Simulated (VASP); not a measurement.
# Ga (Pm-3m) in VASP: single point with PBE

Aim: the single point of Ga with PBE.

All numbers are computed with VASP 6.6.1; they aren't measurements. Logs are shortened: lines on timing, memory, paths and dates and some standing lists are left out, and cuts for length are marked.

### Step 1. The undisturbed crystal

It takes space group Pm-3m (No. 221, cubic). The conventional cell has a = 2.717 Å, b = 2.717 Å, c = 2.717 Å, α = 90.00°, β = 90.00°, γ = 90.00°. Around Ga (site symmetry m-3m) lie 6 Ga at 2.72 Å.

This isn't the form of Ga at room conditions, which is orthorhombic.

### Step 2. Single point, PBE (volume scaled by 0.96)

INCAR

```
PREC = Accurate
ENCUT = 520
EDIFF = 1E-6
ISMEAR = -1
SIGMA = 0.08
LREAL = F
LASPH = T
NELM = 60
ALGO = Normal
ISIF = 2
LWAVE = F
LCHARG = F
GGA = PE
NBANDS = 12
```

KPOINTS

```
Automatic mesh
0
Gamma
  16 16 16
```

POSCAR

```
Ga
1.0
    2.6805843851      0.0000000000      0.0000000000
    0.0000000000      2.6805843851      0.0000000000
    0.0000000000      0.0000000000      2.6805843851
Ga
1
Direct
    0.0000000000      0.0000000000      0.0000000000
```

Potentials or basis: VASP PAW PBE potentials, release 64 (Ga_d).

Started as:

```bash
cat potpaw_PBE.64/Ga_d/POTCAR > POTCAR
mpirun -np 1 vasp_std > vasp.out
```

OUTCAR:

```text
PREC = Accurate
   ENCUT = 520
   EDIFF = 1E-6
   ISMEAR = -1
   LREAL = F
   LASPH = T
   NELM = 60
   ISIF = 2
   GGA = PE

 ion  position               nearest neighbor table
   1  0.000  0.000  0.000-

  LATTYP: Found a simple cubic cell.
 ALAT       =     2.6805843851

  Lattice vectors:

 A1 = (   2.6805843851,   0.0000000000,   0.0000000000)
 A2 = (   0.0000000000,   2.6805843851,   0.0000000000)
 A3 = (   0.0000000000,   0.0000000000,   2.6805843851)

Analysis of symmetry for initial positions (statically):
=====================================================================
 Subroutine PRICEL returns:
 Original cell was already a primitive cell.

 Routine SETGRP: Setting up the symmetry group for a
 simple cubic supercell.

 Subroutine GETGRP returns: Found 48 space group operations
 (whereof 48 operations were pure point group operations)
 out of a pool of 48 trial point group operations.

The static configuration has the point symmetry O_h .

Analysis of symmetry for dynamics (positions and initial velocities):
=====================================================================
 Subroutine PRICEL returns:
 Original cell was already a primitive cell.

 Routine SETGRP: Setting up the symmetry group for a
 simple cubic supercell.

 Subroutine GETGRP returns: Found 48 space group operations
 (whereof 48 operations were pure point group operations)
 out of a pool of 48 trial point group operations.

The dynamic configuration has the point symmetry O_h .

 Subroutine INISYM returns: Found 48 space group operations
 (whereof 48 operations are pure point group operations),
 and found     1 'primitive' translations

----------------------------------------------------------------------------------------

                                     Primitive cell

  volume of cell :      19.2614

  direct lattice vectors                    reciprocal lattice vectors
     2.680584385  0.000000000  0.000000000     0.373052983  0.000000000  0.000000000
     0.000000000  2.680584385  0.000000000     0.000000000  0.373052983  0.000000000
     0.000000000  0.000000000  2.680584385     0.000000000  0.000000000  0.373052983

  length of vectors
     2.680584385  2.680584385  2.680584385     0.373052983  0.373052983  0.373052983

  position of ions in fractional coordinates (direct lattice)
     0.000000000  0.000000000  0.000000000

  ion indices of the primitive-cell ions
   primitive index   ion index
                 1           1

----------------------------------------------------------------------------------------

 KPOINTS: Automatic mesh

Automatic generation of k-mesh.
 Grid dimensions read from file:
 generate k-points for:   16   16   16

 Generating k-lattice:

  Cartesian coordinates                     Fractional coordinates (reciprocal lattice)
     0.023315811  0.000000000  0.000000000     0.062500000  0.000000000  0.000000000
     0.000000000  0.023315811  0.000000000     0.000000000  0.062500000  0.000000000
     0.000000000  0.000000000  0.023315811     0.000000000  0.000000000  0.062500000

  Length of vectors
     0.023315811  0.023315811  0.023315811

  Shift w.r.t. Gamma in fractional coordinates (k-lattice)
     0.000000000  0.000000000  0.000000000

 Subroutine IBZKPT returns following result:
 ===========================================

 Found    165 irreducible k-points:

 Following reciprocal coordinates:
            Coordinates               Weight
  0.000000  0.000000  0.000000      1.000000
  0.062500  0.000000  0.000000      6.000000
  0.125000  0.000000  0.000000      6.000000
  0.187500  0.000000  0.000000      6.000000
  0.250000  0.000000  0.000000      6.000000
  0.312500  0.000000  0.000000      6.000000
[... 16 lines left out ...]
  0.437500  0.125000  0.000000     24.000000
  0.500000  0.125000  0.000000     12.000000
 [... further k-points ...]
   k-points           NKPTS =    165   k-points in BZ     NKDIM =    165   number of bands    NBANDS=     12
   number of dos      NEDOS =    301   number of ions     NIONS =      1
   total plane-waves  NPLWV =   8000
   dimension x,y,z NGX =    20 NGY =   20 NGZ =   20
   dimension x,y,z NGXF=    40 NGYF=   40 NGZF=   40
   ions per type =               1
   NGX,Y,Z   is equivalent  to a cutoff of  12.40, 12.40, 12.40 a.u.
   NGXF,Y,Z  is equivalent  to a cutoff of  24.81, 24.81, 24.81 a.u.
 SYSTEM =  unknown system
   PREC   = accura    normal or accurate (medium, high low for compatibility)
   ISTART =      0    job   : 0-new  1-cont  2-samecut
   ICHARG =      2    charge: 1-file 2-atom 10-const
   ISPIN  =      1    spin polarized calculation?
   LNONCOLLINEAR =      F non collinear calculations
   LSORBIT =      F    spin-orbit coupling
   LASPH  =      T    aspherical Exc in radial PAW
   ENCUT  =  520.0 eV  38.22 Ry    6.18 a.u.   4.98  4.98  4.98*2*pi/ulx,y,z
   NELM   =     60;   NELMIN=  2; NELMDL= -5     # of ELM steps
   EDIFF  = 0.1E-05   stopping-criterion for ELM
   LREAL  =      F    real-space projection
   EDIFFG = 0.1E-04   stopping-criterion for IOM
   NSW    =      0    number of steps for IOM
   IBRION =     -1    ionic relax: 0-MD 1-quasi-New 2-CG
   NFREE  =      0    steps in history (QN), initial steepest desc. (CG)
   ISIF   =      2    stress and relaxation
   ISYM   =      2    0-nonsym 1-usesym 2-fastsym
   POTIM  = 0.5000    time-step for ionic-motion
   TEBEG  =    0.0;   TEEND  =   0.0 temperature during run
   PSTRESS=    0.0 pullay stress
   NELECT =      13.0000    total number of electrons
   NUPDOWN=      -1.0000    fix difference up-down
   EMIN   =  10.00;   EMAX   =-10.00  energy-range for DOS
   EFERMI =   0.00;   METHOD = LEGACY
   ISMEAR =    -1;   SIGMA  =   0.08  broadening in eV -4-tet -1-fermi 0-gaus
   EFERMI_NEDOS =   21; number of points for ismear=-14 and -15
   IALGO  =     38    algorithm
   IMIX   =      4    mixing-type and parameters
     AMIX     =   0.40;   BMIX     =  1.00
     AMIX_MAG =   1.60;   BMIX_MAG =  1.00
  volume/ion in A,a.u.               =      19.26       129.98
  Fermi-wavevector in a.u.,A,eV,Ry     =   1.436018  2.713680 28.057212  2.062147
  Thomas-Fermi vector in A             =   2.555252
   LORBIT       =      0    0 simple, 1 ext, 2 COOP (PROOUT), +10 PAW based schemes
   GGA     = PE    functional components
   LHFCALC =     F    Hartree Fock is set to
   AEXX    =    0.0000 exact exchange contribution
   IVDW    =     0    specifies the selected vdW correction
   LEPSILON=     F    determine dielectric tensor
   LRPA    =     F    only Hartree local field effects (RPA)
 non-spin polarized calculation
  energy-cutoff  :      520.00
  volume of cell :       19.26
 maximum number of plane-waves:       552
 NGX is ok and might be reduce to    20
   NGX =  9   NGY =  9   NGZ =  9

 number of electron      13.0000005 magnetization

 Free energy of the ion-electron system (eV)
  ---------------------------------------------------
  ext. energy  EPLUGINS =         0.00000000
  ---------------------------------------------------
  free energy    TOTEN  =        -2.82309410 eV

  energy without entropy =       -2.81405983  energy(sigma->0) =       -2.81857697

 E-fermi :   5.1027     XC(G=0): -10.8328

 val. band max:        5.0237326421   @ k =   0.3750   0.2500   0.1875
 cond. band min:       5.1181718755   @ k =   0.3125   0.1250   0.0000
 fundamental gap:      0.0944392335
 Fermi energy:         5.1027236883

 k-point     1 :       0.0000    0.0000    0.0000
  band No.  band energies     occupation
      1     -10.0689      2.00000
      2     -10.0689      2.00000
      3      -9.5045      2.00000
      4      -9.5045      2.00000
      5      -9.5045      2.00000
      6      -5.7346      2.00000
      7      14.3289      0.00000
      8      14.3289      0.00000
      9      14.3289      0.00000
     10      17.2446      0.00000
     11      17.2446      0.00000
     12      19.9230      0.00000

 k-point     2 :       0.0625    0.0000    0.0000
  band No.  band energies     occupation
      1     -10.0672      2.00000
      2     -10.0545      2.00000
      3      -9.5105      2.00000
      4      -9.5105      2.00000
      5      -9.5040      2.00000
      6      -5.6530      2.00000
      7      13.0026      0.00000
      8      14.4148      0.00000
      9      14.4148      0.00000
     10      17.3135      0.00000
     11      18.2374      0.00000
     12      20.4533      0.00000

 k-point     3 :       0.1250    0.0000    0.0000
  band No.  band energies     occupation
      1     -10.0624      2.00000
      2     -10.0140      2.00000
      3      -9.5276      2.00000
      4      -9.5276      2.00000
      5      -9.5026      2.00000
      6      -5.4070      2.00000
      7      10.8721      0.00000
      8      14.6698      0.00000
      9      14.6698      0.00000
     10      17.5202      0.00000
     11      19.0442      0.00000
     12      22.3595      0.00000
[... 286 lines left out ...]
 k-point    23 :       0.4375    0.1250    0.0000
  band No.  band energies     occupation
      1      -9.9872      2.00000
      2      -9.6965      2.00000
      3      -9.6959      2.00000
      4      -9.6504      2.00000
      5      -9.5134      2.00000
      6      -1.4791      2.00000
      7       1.9342      2.00000
      8      14.3988      0.00000
      9      18.0114      0.00000
     10      18.5135      0.00000
     11      21.7712      0.00000
     12      23.7759      0.00000

 k-point    24 :       0.5000    0.1250    0.0000
  band No.  band energies     occupation
      1      -9.9855      2.00000
      2      -9.7023      2.00000
      3      -9.6838      2.00000
      4      -9.6562      2.00000
      5      -9.5128      2.00000
      6      -0.8629      2.00000
      7       1.1523      2.00000
      8      14.7696      0.00000
      9      18.0205      0.00000
     10      18.2839      0.00000
     11      22.6335      0.00000
     12      22.8630      0.00000

 [... further k-points ...]

------------------------ aborting loop because EDIFF is reached ----------------------------------------

  FORCE on cell =-STRESS in cart. coord.  units (eV):
  Direction    XX          YY          ZZ          XY          YZ          ZX
  --------------------------------------------------------------------------------------
  -------------------------------------------------------------------------------------
  Total        0.2725340      0.2725340      0.2725340      0.0000000      0.0000000     -0.0000000
  in kB       22.6695421     22.6695421     22.6695421      0.0000000      0.0000000     -0.0000000
  external PRESSURE =      22.6695421 kB  Pullay stress =       0.0000000 kB

 VOLUME and BASIS-vectors are now :
 -----------------------------------------------------------------------------
  energy-cutoff  :      520.00
  volume of cell :       19.26
      direct lattice vectors                 reciprocal lattice vectors
     2.680584385  0.000000000  0.000000000     0.373052983  0.000000000  0.000000000
     0.000000000  2.680584385  0.000000000     0.000000000  0.373052983  0.000000000
     0.000000000  0.000000000  2.680584385     0.000000000  0.000000000  0.373052983

 POSITION                                       TOTAL-FORCE (eV/Angst)
 -----------------------------------------------------------------------------------
      0.00000      0.00000      0.00000         0.000000      0.000000      0.000000
 -----------------------------------------------------------------------------------
    total drift:                                0.000000      0.000000      0.000000

  FREE ENERGIE OF THE ION-ELECTRON SYSTEM (eV)
  ---------------------------------------------------
  free  energy   TOTEN  =        -2.8230940982 eV

  energy  without entropy=       -2.8140598321  energy(sigma->0) =       -2.81857697
```

Run time: 13 s. Hardware: 1 thread of Intel Xeon Platinum 8488C (Sapphire Rapids), shared host; peak memory 0.15 GiB.

Results:

```
Free energy            : -2.8231 eV
Pressure               : 2.3 GPa
Band gap on the k mesh : none (metal or under the smearing width)
```
